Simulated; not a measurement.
Relaxed sheet of BeS (a trial structure of the honeycomb type):

```xyz
2
Lattice="3.4410 0.0000 0.0000 -1.7205 2.9800 0.0000 0.0000 0.0000 28.0000" Properties=species:S:1:pos:R:3 pbc="T T F"
Be    0.0000    1.9867   14.0000
S     1.7205    0.9933   14.0000
```

Method: DFT PBE+D3(BJ), scalar-relativistic, plane waves, PAW. Plane waves to 420 eV, a k mesh through Γ of 9×9×1 on the computed 2-atom cell and Gaussian smearing (0.02 eV); no spin polarisation. No periodic images along c.

Atoms relax at each strain; stress is positive in compression. Unstrained: gap 4.52 eV, thickness 0.000 Å.

Question: Which strain in the plane gives ΔE (meV/cell) = 30.3, σxx (N/m) = 2.48, σyy (N/m) = 2.48?

Answer: Biaxial strain of -2 %. Stress that grows in proportion gives ΔE = ½σεA, with A = 10.25 Å² unstrained and both stresses added, so ε is about -1.9 %; positive stress means squeezing. The gap is then 4.47 eV.

An odd mesh misses points on the zone edge, so a gap read on it can be too wide.

Wall times with 2 atoms in the input, where recorded: PBE+D3(BJ) relaxation (5 runs), 7.9 to 11 s each; PBE+D3(BJ) cell relaxation, 12 s. They ran on one thread (processor not recorded). Each time covers all that its run computed. The program was a development build.
